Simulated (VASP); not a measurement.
# W8C3 in VASP: further runs

One slab, W8C3, is run at these levels: PBE; tasks: relaxation of the atoms.

Everything below comes from runs of VASP 6.6.1. Logs are shortened: lines on timing, memory, paths and dates and some standing lists are left out, and cuts for length are marked.

### 1 The slab as given

The cell holds a slab with vacuum, 11 atoms: a = 2.997 Å, b = 2.997 Å, c = 30.520 Å, α = 90.00°, β = 90.00°, γ = 120.00°.

The cell was built by a generator and needn't be a form met in nature.

### 2 Relaxation of the atoms, PBE

Input file INCAR:

```
SYSTEM = W8C3
PREC = Accurate
ENCUT = 520
EDIFF = 1E-6
ISMEAR = 1
SIGMA = 0.1
LREAL = .FALSE.
LASPH = .TRUE.
NELM = 60
ALGO = Normal
ISIF = 2
LWAVE = .FALSE.
LCHARG = .FALSE.
GGA = PE
IBRION = 2
NSW = 60
EDIFFG = -0.02
KPAR = 4
```

Input file KPOINTS:

```
regular mesh
0
G
  17 17 1
  0 0 0
```

Input file POSCAR:

```
W8C3
1.0
    2.9970000000      0.0000000000      0.0000000000
   -1.4985000000      2.5954781351      0.0000000000
    0.0000000000      0.0000000000     30.5200000000
W C
8 3
Direct
    0.3333333333      0.6666666667      0.2293577982
    0.6666666667      0.3333333333      0.3066841415
    0.3333333333      0.6666666667      0.3840104849
    0.6666666667      0.3333333333      0.4613368283
    0.3333333333      0.6666666667      0.5386631717
    0.6666666667      0.3333333333      0.6159895151
    0.3333333333      0.6666666667      0.6933158585
    0.6666666667      0.3333333333      0.7706422018
    0.0000000000      0.0000000000      0.3453473132
    0.0000000000      0.0000000000      0.5000000000
    0.0000000000      0.0000000000      0.6546526868
```

Potentials or basis: VASP PAW PBE potentials, release 64 (W_sv, C).

Started as:

```sh
> cat potpaw_PBE.64/W_sv/POTCAR potpaw_PBE.64/C/POTCAR > POTCAR
> mpirun -np 4 vasp_std > vasp.out
```

OUTCAR:

```text
SYSTEM = W8C3
   PREC = Accurate
   ENCUT = 520
   EDIFF = 1E-6
   ISMEAR = 1
   LREAL = .FALSE.
   LASPH = .TRUE.
   NELM = 60
   ISIF = 2
   GGA = PE
   IBRION = 2
   NSW = 60
   EDIFFG = -0.02

 ion  position               nearest neighbor table
   1  0.333  0.667  0.229-   2 2.93   2 2.93   2 2.93
   2  0.667  0.333  0.307-   9 2.09   9 2.09   9 2.09   1 2.93   1 2.93   1 2.93   3 2.93   3 2.93
                             3 2.93
   3  0.333  0.667  0.384-   9 2.09   9 2.09   9 2.09   4 2.93   2 2.93   4 2.93   2 2.93   4 2.93
                             2 2.93
   4  0.667  0.333  0.461-  10 2.09  10 2.09  10 2.09   3 2.93   5 2.93   3 2.93   5 2.93   3 2.93
                             5 2.93
   5  0.333  0.667  0.539-  10 2.09  10 2.09  10 2.09   6 2.93   4 2.93   6 2.93   4 2.93   6 2.93
                             4 2.93
   6  0.667  0.333  0.616-  11 2.09  11 2.09  11 2.09   5 2.93   7 2.93   5 2.93   7 2.93   5 2.93
                             7 2.93
   7  0.333  0.667  0.693-  11 2.09  11 2.09  11 2.09   8 2.93   8 2.93   8 2.93   6 2.93   6 2.93
                             6 2.93
   8  0.667  0.333  0.771-   7 2.93   7 2.93   7 2.93
   9  0.000  0.000  0.345-   2 2.09   3 2.09   3 2.09   2 2.09   2 2.09   3 2.09
  10  0.000  0.000  0.500-   4 2.09   5 2.09   5 2.09   4 2.09   4 2.09   5 2.09
  11  0.000  0.000  0.655-   6 2.09   7 2.09   7 2.09   6 2.09   6 2.09   7 2.09

  LATTYP: Found a hexagonal cell.
 ALAT       =     2.9970000000
 C/A-ratio  =    10.1835168502

  Lattice vectors:

 A1 = (   2.9970000000,   0.0000000000,   0.0000000000)
 A2 = (  -1.4985000000,   2.5954781351,   0.0000000000)
 A3 = (   0.0000000000,   0.0000000000,  30.5200000000)

Analysis of symmetry for initial positions (statically):
=====================================================================
 Subroutine PRICEL returns:
 Original cell was already a primitive cell.

 Routine SETGRP: Setting up the symmetry group for a
 hexagonal supercell.

 Subroutine GETGRP returns: Found 12 space group operations
 (whereof 12 operations were pure point group operations)
 out of a pool of 24 trial point group operations.

The static configuration has the point symmetry D_3d.

Analysis of symmetry for dynamics (positions and initial velocities):
=====================================================================
 Subroutine PRICEL returns:
 Original cell was already a primitive cell.

 Routine SETGRP: Setting up the symmetry group for a
 hexagonal supercell.

 Subroutine GETGRP returns: Found 12 space group operations
 (whereof 12 operations were pure point group operations)
 out of a pool of 24 trial point group operations.

The dynamic configuration has the point symmetry D_3d.

 Subroutine INISYM returns: Found 12 space group operations
 (whereof 12 operations are pure point group operations),
 and found     1 'primitive' translations

----------------------------------------------------------------------------------------

                                     Primitive cell

  volume of cell :     237.4043

  direct lattice vectors                    reciprocal lattice vectors
     2.997000000  0.000000000  0.000000000     0.333667000  0.192642732  0.000000000
    -1.498500000  2.595478135  0.000000000     0.000000000  0.385285465  0.000000000
     0.000000000  0.000000000 30.520000000     0.000000000  0.000000000  0.032765400

  length of vectors
     2.997000000  2.997000000 30.520000000     0.385285465  0.385285465  0.032765400

  position of ions in fractional coordinates (direct lattice)
     0.333333333  0.666666667  0.229357798
     0.666666667  0.333333333  0.306684141
     0.333333333  0.666666667  0.384010485
     0.666666667  0.333333333  0.461336828
     0.333333333  0.666666667  0.538663172
     0.666666667  0.333333333  0.615989515
     0.333333333  0.666666667  0.693315859
     0.666666667  0.333333333  0.770642202
     0.000000000  0.000000000  0.345347313
     0.000000000  0.000000000  0.500000000
     0.000000000  0.000000000  0.654652687

  ion indices of the primitive-cell ions
   primitive index   ion index
                 1           1
                 2           2
                 3           3
                 4           4
                 5           5
                 6           6
                 7           7
                 8           8
                 9           9
                10          10
                11          11

----------------------------------------------------------------------------------------

 KPOINTS: regular mesh

Automatic generation of k-mesh.
 Grid dimensions read from file:
 generate k-points for:   17   17    1

 Generating k-lattice:

  Cartesian coordinates                     Fractional coordinates (reciprocal lattice)
     0.019627471  0.011331925  0.000000000     0.058823529  0.000000000  0.000000000
     0.000000000  0.022663851  0.000000000     0.000000000  0.058823529  0.000000000
     0.000000000  0.000000000  0.032765400     0.000000000  0.000000000  1.000000000

  Length of vectors
     0.022663851  0.022663851  0.032765400

  Shift w.r.t. Gamma in fractional coordinates (k-lattice)
     0.000000000  0.000000000  0.000000000

 Subroutine IBZKPT returns following result:
 ===========================================

 Found     33 irreducible k-points:

 Following reciprocal coordinates:
            Coordinates               Weight
  0.000000  0.000000  0.000000      1.000000
  0.058824 -0.000000  0.000000      6.000000
  0.117647  0.000000  0.000000      6.000000
  0.176471  0.000000  0.000000      6.000000
  0.235294  0.000000  0.000000      6.000000
  0.294118 -0.000000  0.000000      6.000000
[... 16 lines left out ...]
  0.411765  0.117647  0.000000     12.000000
  0.176471  0.176471  0.000000      6.000000
 [... further k-points ...]
   k-points           NKPTS =     33   k-points in BZ     NKDIM =     33   number of bands    NBANDS=     74
   number of dos      NEDOS =    301   number of ions     NIONS =     11
   total plane-waves  NPLWV = 138240
   dimension x,y,z NGX =    24 NGY =   24 NGZ =  240
   dimension x,y,z NGXF=    48 NGYF=   48 NGZF=  480
   ions per type =               8   3
   NGX,Y,Z   is equivalent  to a cutoff of  13.31, 13.31, 13.07 a.u.
   NGXF,Y,Z  is equivalent  to a cutoff of  26.63, 26.63, 26.15 a.u.
 SYSTEM =  W8C3
   PREC   = accura    normal or accurate (medium, high low for compatibility)
   ISTART =      0    job   : 0-new  1-cont  2-samecut
   ICHARG =      2    charge: 1-file 2-atom 10-const
   ISPIN  =      1    spin polarized calculation?
   LNONCOLLINEAR =      F non collinear calculations
   LSORBIT =      F    spin-orbit coupling
   LASPH  =      T    aspherical Exc in radial PAW
   ENCUT  =  520.0 eV  38.22 Ry    6.18 a.u.   5.57  5.57 56.75*2*pi/ulx,y,z
   NELM   =     60;   NELMIN=  2; NELMDL= -5     # of ELM steps
   EDIFF  = 0.1E-05   stopping-criterion for ELM
   LREAL  =      F    real-space projection
   EDIFFG = -.2E-01   stopping-criterion for IOM
   NSW    =     60    number of steps for IOM
   IBRION =      2    ionic relax: 0-MD 1-quasi-New 2-CG
   NFREE  =      1    steps in history (QN), initial steepest desc. (CG)
   ISIF   =      2    stress and relaxation
   ISYM   =      2    0-nonsym 1-usesym 2-fastsym
   POTIM  = 0.5000    time-step for ionic-motion
   TEBEG  =    0.0;   TEEND  =   0.0 temperature during run
   PSTRESS=    0.0 pullay stress
   NELECT =     124.0000    total number of electrons
   NUPDOWN=      -1.0000    fix difference up-down
   EMIN   =  10.00;   EMAX   =-10.00  energy-range for DOS
   EFERMI =   0.00;   METHOD = LEGACY
   ISMEAR =     1;   SIGMA  =   0.10  broadening in eV -4-tet -1-fermi 0-gaus
   EFERMI_NEDOS =   21; number of points for ismear=-14 and -15
   IALGO  =     38    algorithm
   IMIX   =      4    mixing-type and parameters
     AMIX     =   0.40;   BMIX     =  1.00
     AMIX_MAG =   1.60;   BMIX_MAG =  1.00
  volume/ion in A,a.u.               =      21.58       145.64
  Fermi-wavevector in a.u.,A,eV,Ry     =   1.318416  2.491445 23.649934  1.738221
  Thomas-Fermi vector in A             =   2.448387
   LORBIT       =      0    0 simple, 1 ext, 2 COOP (PROOUT), +10 PAW based schemes
   GGA     = PE    functional components
   LHFCALC =     F    Hartree Fock is set to
   AEXX    =    0.0000 exact exchange contribution
   IVDW    =     0    specifies the selected vdW correction
   LEPSILON=     F    determine dielectric tensor
   LRPA    =     F    only Hartree local field effects (RPA)
 conjugate gradient relaxation of ions
 non-spin polarized calculation
 Methfessel and Paxton  Order N= 1 SIGMA  =   0.10
  energy-cutoff  :      520.00
  volume of cell :      237.40
 maximum number of plane-waves:      6475
 NGX is ok and might be reduce to    24
   NGX = 11   NGY = 11   NGZ =113

--------------------------------------- Ionic step        1  -------------------------------------------

 number of electron     123.9999988 magnetization

 Free energy of the ion-electron system (eV)
  ---------------------------------------------------
  ext. energy  EPLUGINS =         0.00000000
  ---------------------------------------------------
  free energy    TOTEN  =      -126.41373193 eV

  energy without entropy =     -126.41765833  energy(sigma->0) =     -126.41504073

------------------------ aborting loop because EDIFF is reached ----------------------------------------

  FORCE on cell =-STRESS in cart. coord.  units (eV):
  Direction    XX          YY          ZZ          XY          YZ          ZX
  --------------------------------------------------------------------------------------
  -------------------------------------------------------------------------------------
  Total        1.2421961      1.2421961      1.0504537     -0.0000000      0.0000000      0.0000000
  in kB        8.3832439      8.3832439      7.0892263     -0.0000000      0.0000000      0.0000000
  external PRESSURE =       7.9519047 kB  Pullay stress =       0.0000000 kB
[... 116 lines left out ...]
  FREE ENERGIE OF THE ION-ELECTRON SYSTEM (eV)
  ---------------------------------------------------
  free  energy   TOTEN  =      -126.7024828528 eV

  energy  without entropy=     -126.7059287447  energy(sigma->0) =     -126.70363148

[... ionic steps 4 to 15 ...]

--------------------------------------- Ionic step       16  -------------------------------------------

 number of electron     123.9999981 magnetization

------------------------ aborting loop because EDIFF is reached ----------------------------------------

  FORCE on cell =-STRESS in cart. coord.  units (eV):
  Direction    XX          YY          ZZ          XY          YZ          ZX
  --------------------------------------------------------------------------------------
  -------------------------------------------------------------------------------------
  Total       -0.3037171     -0.3037171      0.1285148     -0.0000000      0.0000000     -0.0000000
  in kB       -2.0497039     -2.0497039      0.8673116     -0.0000000      0.0000000     -0.0000000
  external PRESSURE =      -1.0773654 kB  Pullay stress =       0.0000000 kB
[... 75 lines left out ...]
  energy  without entropy=     -126.7745337335  energy(sigma->0) =     -126.77279030

--------------------------------------- Ionic step       18  -------------------------------------------

 number of electron     123.9999980 magnetization

 Free energy of the ion-electron system (eV)
  ---------------------------------------------------
  ext. energy  EPLUGINS =         0.00000000
  ---------------------------------------------------
  free energy    TOTEN  =      -126.77201340 eV

  energy without entropy =     -126.77474974  energy(sigma->0) =     -126.77292551

 E-fermi :   5.1369     XC(G=0):  -8.9762

 val. band max:        5.1318459803   @ k =   0.2353   0.0588   0.0000
 cond. band min:       5.1490129181   @ k =   0.1176   0.1176   0.0000
 fundamental gap:      0.0171669378
 Fermi energy:         5.1368602273

 k-point     1 :       0.0000    0.0000    0.0000
  band No.  band energies     occupation
      1     -69.6600      2.00000
      2     -69.6273      2.00000
      3     -69.5330      2.00000
      4     -69.5317      2.00000
      5     -69.3881      2.00000
      6     -69.3881      2.00000
[... 1837 lines left out ...]
     73       7.3321      0.00000
     74       7.6826      0.00000

 [... further k-points ...]
[... 5 lines left out ...]
  --------------------------------------------------------------------------------------
  -------------------------------------------------------------------------------------
  Total       -0.4137504     -0.4137504     -0.0612116     -0.0000000      0.0000000      0.0000000
  in kB       -2.7922889     -2.7922889     -0.4131004     -0.0000000      0.0000000      0.0000000
  external PRESSURE =      -1.9992261 kB  Pullay stress =       0.0000000 kB
[... 26 lines left out ...]
  FREE ENERGIE OF THE ION-ELECTRON SYSTEM (eV)
  ---------------------------------------------------
  free  energy   TOTEN  =      -126.7720133960 eV

  energy  without entropy=     -126.7747497437  energy(sigma->0) =     -126.77292551

 reached required accuracy - stopping structural energy minimisation
```

Run time: 41 min. Hardware: 4 MPI ranks of Intel Xeon Platinum 8259CL at 2.50GHz (Skylake/Cascade Lake), shared host; peak memory 0.68 GiB.

What came out:

```yaml
Free_energy: -126.7720 eV
Energy_gained_by_relaxing: 32.6 meV/atom
Ionic_steps: 18
Largest_force_after_relaxing: 0.013 eV/Å
Band_gap_on_the_k_mesh: none (metal or under the smearing width)
```

Forces on the atoms (eV/Å):
```
W    0.000  0.000 -0.006
W    0.000  0.000 -0.005
W    0.000  0.000  0.013
W    0.000  0.000  0.011
W    0.000  0.000 -0.011
W    0.000  0.000 -0.013
W    0.000  0.000  0.005
W    0.000  0.000  0.006
C    0.000  0.000 -0.001
C    0.000  0.000  0.000
C    0.000  0.000  0.001
```

The path:
```tsv
step	energy change (eV)	largest force (eV/Å)	pressure (GPa)
1	0.0000	2.0630	0.80
2	-0.2498	1.0019	-0.89
3	-0.2888	0.4926	-0.68
4	-0.3380	0.2853	0.00
5	-0.3418	0.2498	0.26
6	-0.3534	0.0875	0.49
7	-0.3538	0.0978	0.54
8	-0.3548	0.0493	0.50
9	-0.3547	0.0550	0.49
10	-0.3555	0.0524	0.44
11	-0.3568	0.0614	0.29
12	-0.3560	0.2010	-0.02
13	-0.3570	0.1046	0.19
14	-0.3574	0.0840	0.13
15	-0.3581	0.0390	-0.05
16	-0.3581	0.0344	-0.11
17	-0.3582	0.0270	-0.13
18	-0.3583	0.0125	-0.20
```

Final structure:
```
W C
1.0
     2.99700    0.00000    0.00000
    -1.49850    2.59548    0.00000
     0.00000    0.00000   30.52000
W C
8 3
Cartesian
  0.0000 1.7303 7.0539
  1.4985 0.8652 9.2369
  0.0000 1.7303 11.7117
  1.4985 0.8652 14.0480
  0.0000 1.7303 16.4720
  1.4985 0.8652 18.8083
  0.0000 1.7303 21.2831
  1.4985 0.8652 23.4661
  0.0000 0.0000 10.4651
  0.0000 0.0000 15.2600
  0.0000 0.0000 20.0549
```

### 3 Relaxation of the atoms, PBE

Changes to INCAR since step 2:

```diff
@@ -8,3 +8,3 @@
 LASPH = .TRUE.
-NELM = 60
+NELM = 100
 ALGO = Normal
@@ -15,4 +15,4 @@
 IBRION = 2
-NSW = 60
-EDIFFG = -0.02
+NSW = 40
+EDIFFG = -0.01
 KPAR = 4
```

KPOINTS is that of step 2.

POSCAR is that of step 2.

Potentials or basis: VASP PAW PBE potentials, release 64 (W_sv, C).

Started as:

```sh
> cat potpaw_PBE.64/W_sv/POTCAR potpaw_PBE.64/C/POTCAR > POTCAR
> mpirun -np 4 vasp_std > vasp.out
```

Wall time 44 min (4 MPI ranks of Intel Xeon Platinum 8375C at 2.90GHz (Ice Lake), shared host); peak memory 0.67 GiB.

It converged, with:

| Quantity | Value |
| --- | --- |
| Free energy | -126.7720 eV |
| Energy gained by relaxing | 32.6 meV/atom |
| Ionic steps | 19 |
| Largest force after relaxing | 0.007 eV/Å |
| Band gap on the k mesh | none (metal or under the smearing width) |

Forces in eV/Å, atoms in the order of the input:
```
W    0.000  0.000 -0.003
W    0.000  0.000 -0.002
W    0.000  0.000  0.007
W    0.000  0.000  0.005
W    0.000  0.000 -0.005
W    0.000  0.000 -0.007
W    0.000  0.000  0.002
W    0.000  0.000  0.003
C    0.000  0.000  0.000
C    0.000  0.000  0.000
C    0.000  0.000  0.000
```

The path:
```csv
step,energy change (eV),largest force (eV/Å),pressure (GPa)
1,0.0000,2.0630,0.80
2,-0.2498,1.0019,-0.89
3,-0.2888,0.4926,-0.68
4,-0.3380,0.2853,0.00
5,-0.3418,0.2498,0.26
6,-0.3534,0.0875,0.49
7,-0.3538,0.0978,0.54
8,-0.3548,0.0493,0.50
9,-0.3547,0.0550,0.49
10,-0.3555,0.0524,0.44
11,-0.3568,0.0614,0.29
12,-0.3560,0.2010,-0.02
13,-0.3570,0.1046,0.19
14,-0.3574,0.0840,0.13
15,-0.3581,0.0390,-0.05
16,-0.3581,0.0344,-0.11
17,-0.3582,0.0270,-0.13
18,-0.3583,0.0125,-0.20
19,-0.3583,0.0075,-0.21
```

Final structure:
```xyz
11
Lattice="2.9970 0.0000 0.0000 -1.4985 2.5955 0.0000 0.0000 0.0000 30.5200" Properties=species:S:1:pos:R:3 pbc="T T T"
W     0.0000    1.7303    7.0535
W     1.4985    0.8652    9.2368
W     0.0000    1.7303   11.7120
W     1.4985    0.8652   14.0482
W     0.0000    1.7303   16.4718
W     1.4985    0.8652   18.8080
W     0.0000    1.7303   21.2832
W     1.4985    0.8652   23.4665
C    -1.4985    2.5955   10.4651
C    -1.4985    2.5955   15.2600
C     0.0000    0.0000   20.0549
```

Levels at points of the mesh, in eV from the Fermi level:
```
           k point  band 58  band 59  band 60  band 61  band 62  band 63  band 64  band 65
(0.00, 0.00, 0.00)    -0.96    -0.93    -0.82    -0.82    -0.63    -0.63    -0.15    -0.15
```

The run has no spin-orbit coupling, so splittings on W are missing.
